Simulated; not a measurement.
The calculation used an electronic-structure code, DFT PBE, scalar-relativistic, plane waves, PAW. All cells share a 420 eV cutoff and Γ-centred k meshes spaced at most about 0.3 Å⁻¹ (about 0.25 or finer for metals, 2π included). No spin polarisation.

Temperature and zero-point effects are left out.

Problem. Order these relaxed structures of Ca2Al2O3 by energy, lowest first, with the energy over the lowest of them.
A.

```cif
data_structure
_symmetry_space_group_name_H-M 'P-3m1'
_symmetry_Int_Tables_number 164
_cell_length_a 3.4695
_cell_length_b 3.4695
_cell_length_c 10.4469
_cell_angle_alpha 90.000
_cell_angle_beta 90.000
_cell_angle_gamma 120.000
_cell_volume 108.90
loop_
_atom_site_label
_atom_site_type_symbol
_atom_site_symmetry_multiplicity
_atom_site_Wyckoff_symbol
_atom_site_fract_x
_atom_site_fract_y
_atom_site_fract_z
_atom_site_occupancy
Ca1 Ca 2 d 0.33333 0.66667 0.63311 1
Al1 Al 2 d 0.33333 0.66667 0.08463 1
O1 O 2 d 0.33333 0.66667 0.24894 1
O2 O 1 b 0.00000 0.00000 0.50000 1
```

B.

```cif
data_structure
_symmetry_space_group_name_H-M 'R32:H'
_symmetry_Int_Tables_number 155
_cell_length_a 5.3866
_cell_length_b 5.3866
_cell_length_c 12.5802
_cell_angle_alpha 90.000
_cell_angle_beta 90.000
_cell_angle_gamma 120.000
_cell_volume 316.11
loop_
_atom_site_label
_atom_site_type_symbol
_atom_site_symmetry_multiplicity
_atom_site_Wyckoff_symbol
_atom_site_fract_x
_atom_site_fract_y
_atom_site_fract_z
_atom_site_occupancy
Ca1 Ca 3 a 0.00000 0.00000 0.00000 1
Ca2 Ca 3 b 0.33333 0.66667 0.16667 1
Al1 Al 6 c 0.33333 0.66667 0.42426 1
O1 O 9 e 0.33333 0.12063 0.16667 1
```

Solution. B (0 meV/atom), A (52 meV/atom). Forms: B R32; A P-3m1. Counting O atoms around Al and Ca (those within 1.25 times the shortest such distance or 1.15 times the sum of covalent radii, 1.27 where that leaves under three; a plus sign parts nearer from farther groups; a slash parts the counts of unlike sites): B has Ca 3+3/6, Al 3; A has Ca 6, Al 1. Origin: A and B, each invented, then shaken at random and relaxed again.

A magnetic state wasn't ruled out in cells without spin, among them R32, P-3m1. Cells relaxed within their symmetry can be saddle points. Some candidate types were left out of the draw beforehand, so a known form may be missing.
